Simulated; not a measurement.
Input

```yaml
crystal:
  lattice:
    - [2.8359830124, 0.0, 0.0]
    - [-1.4179915062, 2.4560333335, 0.0]
    - [0.0, 0.0, 4.5733534749]
  atoms:
    - { symbol: Al, position: [0.3333333333, 0.6666666667, 0.25] }
    - { symbol: Al, position: [0.6666666667, 0.3333333333, 0.75] }
hamiltonian:
  xc: lda
  pseudopotentials:
    kind: paw_fr
    paw:
      Al: "pseudopotentials/Al.paw"
basis:
  ecutwfc: 420
  fft_grid_basis: typed
kpoints:
  mp_grid: { grid: [13, 13, 7], shift: [0, 0, 0] }
magnetization:
  noncollinear: true
  spin_orbit: true
scf:
  occupations: { method: fermi_dirac, width: 0.1 }
output:
  write_density: true
  write_potential: true
  elf: true
  volumetric_format: npy
```

Terminal output

```
Warning: the record states the generating functional pbe (its physics header spells it `PBE`), which answers neither for hamiltonian.xc's functional nor for the lda family's — results may be inconsistent (PPs are generated against a specific XC)
Engine: dft, aarch64-unknown-linux-gnu
Pseudopotentials: kind: paw_fr
Pseudopotential: Al, paw_fr, valence charge 3, recommended cutoff 420 eV (normal) 
Functional definition: SPW92
  exchange = slater_x
  correlation = pw_c
non-collinear run that drives no moment, with spin-orbit: no starting moment large enough to seed its density (crystal.atoms[].spin), no starting occupations that ask for one, no magnetisation constraint and no magnetic field, so the semilocal B_xc is pinned to zero
Crystal: 2 atoms, lattice volume = 31.855 Å³
Basis set: ecut = 420 eV, 615 PW (Γ)
Bands: 14, of which v1, the nominal top of the filled ones, is band 6 counted from 1 (5 counted from 0)
Symmetry: 24 space group operations + 24 with time reversal
Magnetic group: BNS 194.264 (UNI 1494), of the structure as read, at distance tolerance 3.2e-5 Å
k-points: 84 of 1183
Projection manifold: j_resolved (fully-relativistic pseudo-atomic orbitals)
Non-local potential: Al, projectors of the file, l = 0: 2, l = 1: 4, l = 2: 2
PAW form: soft (Blöchl's): semilocal exchange-correlation on the pseudo side does not see the compensation charge
PAW frozen core: Al, regenerated for the run's functional, and the local potential with it (the file was generated under x = pbe(κ = 0.804, μ = 0.2195149727645171), c = pbe(β = 0.06672455060314922))
PAW one-centre angular grid: Al, 110 points (default); XC on 64 Gauss nodes
Initial density: superposition of atomic densities (chi_scale 0.1, normalization cell)
Initial wavefunctions: pseudopotential atomic-orbital guess
Functional: x = slater, c = lda
SCF iter   1: F=—  HF=-1025.812395 eV  |F-HF|=—  |Δ(HF+E_count)|=         —  Δρ=2.08e-2  dr2=1.49e-1  dr2_m=0.00e0 (ungated)  ethr=3.10e-3  |M|=0.00e0 ∫|m|=0.00e0 μB  |m|>n=0.0e0 m-floor=0.0e0 τ_xc=0.0e0  β_m=0.30  ⟨swp⟩=7.0  Hψ=5795  notcnv=0  defer=12
SCF iter   2: F=—  HF=-1025.768481 eV  |F-HF|=—  |Δ(HF+E_count)|=   4.39e-2  Δρ=1.65e-2  dr2=9.33e-2  dr2_m=0.00e0 (ungated)  ethr=2.48e-3  |M|=0.00e0 ∫|m|=0.00e0 μB  |m|>n=0.0e0 m-floor=0.0e0 τ_xc=0.0e0  β_m=0.64  ⟨swp⟩=1.1  Hψ=937  notcnv=0  defer=18
SCF iter   3: F=—  HF=-1025.706819 eV  |F-HF|=—  |Δ(HF+E_count)|=   6.17e-2  Δρ=7.64e-4  dr2=1.88e-4  dr2_m=0.00e0 (ungated)  ethr=1.56e-3  |M|=0.00e0 ∫|m|=0.00e0 μB  |m|>n=0.0e0 m-floor=0.0e0 τ_xc=0.0e0  β_m=0.77  ⟨swp⟩=1.8  Hψ=648  notcnv=0  defer=20
SCF iter   4: F=—  HF=-1025.706560 eV  |F-HF|=—  |Δ(HF+E_count)|=   2.59e-4  Δρ=6.68e-5  dr2=5.68e-7  dr2_m=0.00e0 (ungated)  ethr=3.13e-6  |M|=0.00e0 ∫|m|=0.00e0 μB  |m|>n=0.0e0 m-floor=0.0e0 τ_xc=0.0e0  β_m=0.88  ⟨swp⟩=2.2  Hψ=754  notcnv=0  defer=28
SCF iter   5: F=—  HF=-1025.706559 eV  |F-HF|=—  |Δ(HF+E_count)|=   4.34e-7  Δρ=4.72e-6  dr2=3.23e-9  dr2_m=0.00e0 (ungated)  ethr=1.67e-9  |M|=0.00e0 ∫|m|=0.00e0 μB  |m|>n=0.0e0 m-floor=0.0e0 τ_xc=0.0e0  β_m=0.93  ⟨swp⟩=6.3  Hψ=2958  notcnv=0
SCF iter   6: F=-1025.706559 eV  HF=-1025.706559 eV  |F-HF|=2.36e-11  |Δ(HF+E_count)|=   1.99e-9  Δρ=4.88e-7  dr2=7.76e-11  dr2_m=0.00e0 (ungated)  ethr=5.39e-11  |M|=0.00e0 ∫|m|=0.00e0 μB  |m|>n=0.0e0 m-floor=0.0e0 τ_xc=0.0e0  ⟨swp⟩=1.0  Hψ=1606  notcnv=0
SCF 1 converged in 6 iterations: F = -1025.706559 eV  dr2 = 7.76e-11
SCF converged after 6 iterations
Magnetization: |M| = 0.0000 μB,  M = (+0.0000, +0.0000, +0.0000) μB
Absolute magnetization: 0.0000 μB (∫|m|)
  site 0: m = (+0.0000, +0.0000, +0.0000) μB, |m| = 0.0000 μB  (R = 1.16 Å)
  site 1: m = (+0.0000, +0.0000, +0.0000) μB, |m| = 0.0000 μB  (R = 1.16 Å)
Free energy (F): -1025.706559 eV
Harris-Foulkes:  -1025.706559 eV  (|F-HF|=2.36e-11)
Internal energy: -1025.682903 eV  (E = F + TS)
E sigma→0 (E₀):  -1025.694731 eV
Entropy (-TS):   -0.023657 eV (-11.828 meV/atom)
Fermi energy:    8.108335 eV
--- Per-component energies (eV) ---
  E_band       = 21.678411
  E_kinetic    = 46.703494
  E_local      = 19.631220  (includes V_loc(G=0)·N_el)
  E_nonlocal   = 22.167416
  E_hartree    = 0.200723
  E_xc         = -79.132793
  E_vxc        = -59.171376  (∫ρ·V_xc dr)
  E_paw        = -886.602956  (= ΣΔE_a)
  E_vpaw       = -8.053783  (= ΣTr[D̂ρ^β])
  E_aug_tail   = -0.000008  (compensation charges beyond the density's cutoff)
  E_ewald      = -148.761500
  E_core_change = 0.111502  (= ΣΔE_core)
  E_smearing   = -0.023657  (= −TS)
  E_closure    = 0.000000  (closes the sum)
  Σ components = -1025.706559   (vs F -1025.706559, Δ=0.00e0)
--- Band table (eV; the first three rows and the last of 84) ---
  k-point 0: bands = ["-3.2377", "-3.2377", "3.4968", "3.4968", "3.8138", "3.8138", "18.6053", "18.6053", "18.6343", "18.6343", "19.0065", "19.0065", "19.0147", "19.0147"]
  k-point 1: bands = ["-3.0936", "-3.0936", "1.8519", "1.8519", "5.7089", "5.7089", "18.7145", "18.7145", "18.7429", "18.7429", "18.8374", "18.8374", "19.1281", "19.1281"]
  k-point 2: bands = ["-2.6624", "-2.6624", "0.3177", "0.3177", "7.9923", "7.9923", "16.0635", "16.0635", "19.0394", "19.0394", "19.0654", "19.0654", "19.4809", "19.4809"]
  k-point 83: bands = ["4.7012", "4.7012", "5.4647", "5.4647", "6.5276", "6.5276", "6.7186", "6.7186", "7.7237", "7.7237", "7.7403", "7.7403", "17.0436", "17.0436"]
```

Timing: the run behind this (2 atoms in its input) took 3.5 s of wall time on 2 threads of Arm Neoverse V2. The host was shared, and the program was a development build.
